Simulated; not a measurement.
This Zn3CdTe4 structure is the end of a relaxation. The cell was found from a structure generator's guess, not taken from experiment.

Computed with DFT PBE, scalar-relativistic, plane waves, PAW. Cutoff 420 eV, Γ-centred mesh, Gaussian smearing, no spin polarisation.

```
CELL_PARAMETERS angstrom
4.16217 0.00000 0.00000
0.00000 4.16217 0.00000
0.00000 0.00000 11.69799
ATOMIC_POSITIONS crystal
Zn 0.00000 0.00000 0.75443
Zn 0.50000 0.50000 0.00000
Zn 0.00000 0.00000 0.24557
Cd 0.50000 0.50000 0.50000
Te 0.00000 0.00000 0.00000
Te 0.50000 0.50000 0.23933
Te 0.00000 0.00000 0.50000
Te 0.50000 0.50000 0.76067
```

Energies over the elements count from the elements' standard structures at the same level, with no fitted energy shifts.

Task: What space group does it have?

Result: P4/mmm (No. 123), with Zn and Cd ordered on rock salt sites. Conventional cell: a = 4.162 Å, c = 11.698 Å. Zn on a site of symmetry 4mm has 6 Te at 2.87–2.98 Å; around Zn on a site of symmetry 4/mmm lie 6 Te at 2.80–2.94 Å; Cd has 6 Te at 2.94–3.05 Å; Te on a site of symmetry 4/mmm has 6 Zn at 2.87–2.94 Å; 2 more sites not described.

Task: What is its formation energy per atom?

Result: −0.18 eV/atom.

Task: Is it a metal?

Result: Yes, bands cross the Fermi level on the 10×10×4 mesh.

The last run used a 10×10×4 mesh (in the run's order of axes) for its 8-atom cell and Gaussian smearing of 0.10 eV. Spin–orbit coupling, which can matter for Te, is left out. The reference form of Te is held partly by dispersion forces, which this level lacks. A structure relaxed within its symmetry needn't be a true minimum. Another cell of Zn3CdTe4 relaxed alike, in Pmm2, lies 278 meV/atom lower, so this cell isn't the stable form at this level.

Wall time of the runs with 8 atoms in the input, where recorded: PBE single point, 9.5 s; PBE cell relaxation (3 runs), 33 s to 3.6 min each. They ran on one thread of Intel Xeon 6975P-C (Granite Rapids). Launch command: `dft run input.yaml --threads 1 --pin off --max-ram 2560MiB --backend cpu --events-out ev --progress --plain --runs-dir out`. This isn't a like-for-like benchmark. The hosts were shared with other jobs. The program was a development build.
